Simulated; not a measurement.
An input:

```yaml
crystal:
  lattice:
    - [5.3242850379, 0.0, 0.0]
    - [-2.6621425189, 4.6109660998, 0.0]
    - [0.0, 0.0, 3.3440133111]
  atoms:
    - { symbol: Lu, position: [1.0, 0.0, 1.0] }
    - { symbol: Lu, position: [0.3333333333, 0.6666666667, 0.5] }
    - { symbol: Lu, position: [0.6666666667, 0.3333333333, 0.5] }
hamiltonian:
  xc: pbesol
  pseudopotentials:
    kind: paw
    paw:
      Lu: "pseudopotentials/Lu.paw"
basis:
  ecutwfc: 420
  fft_grid_basis: typed
kpoints:
  mp_grid: { grid: [9, 9, 12], shift: [0, 0, 0] }
magnetization:
  spin_polarized: false
scf:
  occupations: { method: fermi_dirac, width: 0.1 }
output:
  write_density: true
  write_potential: true
  elf: true
  volumetric_format: npy
```

Terminal output

```
Warning: the record states the generating functional pbe (its physics header spells it `PBE`), which answers neither for hamiltonian.xc's functional nor for the pbesol family's — results may be inconsistent (PPs are generated against a specific XC)
Engine: dft, aarch64-unknown-linux-gnu
Pseudopotentials: kind: paw
Pseudopotential: Lu, paw, valence charge 25, recommended cutoff 420 eV (normal) 
Functional definition: PBEsol
  exchange = pbesol_x
  correlation = pbesol_c
Crystal: 3 atoms, lattice volume = 82.096 Å³
Basis set: ecut = 420 eV, 1601 PW (Γ)
Bands: 45, of which v1, the nominal top of the filled ones, is band 38 counted from 1 (37 counted from 0)
Symmetry: 24 space group operations
Space group: P6/mmm (ITA 191), of the structure as read, at distance tolerance 4.3e-5 Å
k-points: 84 of 972
Non-local potential: Lu, projectors of the file, l = 0: 3, l = 1: 2, l = 2: 2, l = 3: 3
PAW form: soft (Blöchl's): semilocal exchange-correlation on the pseudo side does not see the compensation charge
PAW frozen core: Lu, regenerated for the run's functional, and the local potential with it (the file was generated under x = pbe(κ = 0.804, μ = 0.2195149727645171), c = pbe(β = 0.06672455060314922))
PAW one-centre angular grid: Lu, 590 points (default); XC on 64 Gauss nodes
Initial density: superposition of atomic densities (neutral atoms: chi_scale 0, normalization atom), corrected by the library's trained network
Initial wavefunctions: pseudopotential atomic-orbital guess
Functional: x = pbesol(κ = 0.804, μ = 0.12345679012345678), c = pbesol(β = 0.046)
SCF iter   1: F=—  HF=-43834.275745 eV  |F-HF|=—  |Δ(HF+E_count)|=         —  Δρ=3.07e-3  dr2=7.40e-3  ethr=1.77e-3  ⟨swp⟩=6.3  Hψ=16015  notcnv=0
SCF iter   2: F=—  HF=-43834.268663 eV  |F-HF|=—  |Δ(HF+E_count)|=   7.08e-3  Δρ=1.81e-3  dr2=2.83e-3  ethr=9.86e-6  ⟨swp⟩=2.9  Hψ=8645  notcnv=0
SCF iter   3: F=—  HF=-43834.268735 eV  |F-HF|=—  |Δ(HF+E_count)|=   7.23e-5  Δρ=8.11e-4  dr2=5.43e-4  ethr=3.78e-6  ⟨swp⟩=2.0  Hψ=7041  notcnv=0
SCF iter   4: F=—  HF=-43834.268226 eV  |F-HF|=—  |Δ(HF+E_count)|=   5.09e-4  Δρ=4.09e-4  dr2=1.25e-4  ethr=7.24e-7  ⟨swp⟩=3.0  Hψ=8854  notcnv=0
SCF iter   5: F=—  HF=-43834.268224 eV  |F-HF|=—  |Δ(HF+E_count)|=   1.90e-6  Δρ=1.37e-4  dr2=1.42e-5  ethr=1.67e-7  ⟨swp⟩=3.0  Hψ=7062  notcnv=0
SCF iter   6: F=—  HF=-43834.268229 eV  |F-HF|=—  |Δ(HF+E_count)|=   5.67e-6  Δρ=1.91e-4  dr2=2.13e-5  ethr=1.90e-8  ⟨swp⟩=3.5  Hψ=10171  notcnv=0
SCF iter   7: F=—  HF=-43834.268204 eV  |F-HF|=—  |Δ(HF+E_count)|=   2.51e-5  Δρ=2.51e-5  dr2=4.26e-7  ethr=1.90e-8  ⟨swp⟩=3.0  Hψ=8872  notcnv=0
SCF iter   8: F=-43834.268204 eV  HF=-43834.268204 eV  |F-HF|=6.14e-8  |Δ(HF+E_count)|=   1.81e-7  Δρ=1.13e-5  dr2=5.95e-8  ethr=1.33e-10  ⟨swp⟩=7.8  Hψ=19447  notcnv=0
SCF 1 converged in 8 iterations: F = -43834.268204 eV  dr2 = 5.95e-8
SCF converged after 8 iterations
Free energy (F): -43834.268204 eV
Harris-Foulkes:  -43834.268204 eV  (|F-HF|=6.14e-8)
Internal energy: -43834.109627 eV  (E = F + TS)
E sigma→0 (E₀):  -43834.188916 eV
Entropy (-TS):   -0.158577 eV (-52.859 meV/atom)
Fermi energy:    14.496023 eV
--- Per-component energies (eV) ---
  E_band       = 57.299320
  E_kinetic    = 1259.178210
  E_local      = -19808.364084  (includes V_loc(G=0)·N_el)
  E_nonlocal   = 1747.344332
  E_hartree    = 8293.362813
  E_xc         = -649.320302
  E_vxc        = -772.343333  (∫ρ·V_xc dr)
  E_paw        = -21767.485782  (= ΣΔE_a)
  E_vpaw       = 1044.768009  (= ΣTr[D̂ρ^β])
  E_aug_tail   = 0.000103  (compensation charges beyond the density's cutoff)
  E_ewald      = -12912.401419
  E_core_change = 3.576503  (= ΣΔE_core)
  E_smearing   = -0.158577  (= −TS)
  E_closure    = 0.000000  (closes the sum)
  Σ components = -43834.268204   (vs F -43834.268204, Δ=0.00e0)
--- Band table (eV; the first three rows and the last of 84) ---
  k-point 0: bands = ["-41.5275", "-41.4577", "-41.3771", "-12.4821", "-12.4821", "-12.1991", "-12.1991", "-12.0753", "-11.9358", "-11.8549", "-11.8549", "-11.8284", "8.3804", "9.6078", "9.6186", "9.6563", "9.6563", "9.6984", "9.6990", "9.6990", "9.7079", "9.7079", "9.7229", "9.7229", "9.7335", "9.7522", "9.7609", "9.8244", "9.8244", "9.8249", "9.8317", "9.8481", "9.8481", "9.8803", "13.2643", "14.5433", "14.5433", "14.5968", "14.5968", "14.7179", "16.6718", "17.5657", "17.5657", "18.0689", "18.0689"]
  k-point 1: bands = ["-41.5263", "-41.4567", "-41.3762", "-12.4791", "-12.4791", "-12.1916", "-12.1916", "-12.0994", "-11.9589", "-11.8578", "-11.8578", "-11.8551", "8.5189", "9.6088", "9.6194", "9.6590", "9.6590", "9.6934", "9.7012", "9.7012", "9.7067", "9.7067", "9.7222", "9.7222", "9.7344", "9.7522", "9.7550", "9.8248", "9.8273", "9.8273", "9.8314", "9.8470", "9.8470", "9.8744", "13.4108", "14.4939", "14.4939", "14.5050", "14.5050", "14.9484", "16.8118", "17.3896", "17.3896", "18.0525", "18.0525"]
  k-point 2: bands = ["-41.5231", "-41.4540", "-41.3738", "-12.4708", "-12.4708", "-12.1700", "-12.1700", "-12.1647", "-12.0216", "-11.9274", "-11.8668", "-11.8668", "8.9200", "9.6118", "9.6214", "9.6668", "9.6668", "9.6810", "9.7034", "9.7034", "9.7062", "9.7062", "9.7214", "9.7214", "9.7364", "9.7410", "9.7523", "9.8246", "9.8307", "9.8354", "9.8354", "9.8440", "9.8440", "9.8595", "13.7738", "14.2541", "14.2541", "14.3570", "14.3570", "15.6259", "17.1920", "17.1920", "17.2219", "17.7210", "17.7210"]
  k-point 83: bands = ["-41.4765", "-41.4765", "-41.3640", "-12.5696", "-12.3849", "-12.3849", "-12.1923", "-12.1923", "-12.1400", "-12.0085", "-12.0085", "-11.8699", "9.6500", "9.6559", "9.6559", "9.6722", "9.6722", "9.6751", "9.6751", "9.7029", "9.7086", "9.7086", "9.7275", "9.7341", "9.7341", "9.7557", "9.8131", "9.8263", "9.8309", "9.8309", "9.8309", "9.8688", "9.8688", "12.3028", "13.3340", "13.3340", "14.0395", "14.0395", "14.2375", "16.1485", "16.1485", "16.5687", "16.5687", "17.3183", "18.5245"]
```

Run time: the run behind this (3 atoms in its input) took 11 s (wall time) on 2 threads of Arm Neoverse V2. The host was shared, so the time is rough. The program was a development build.
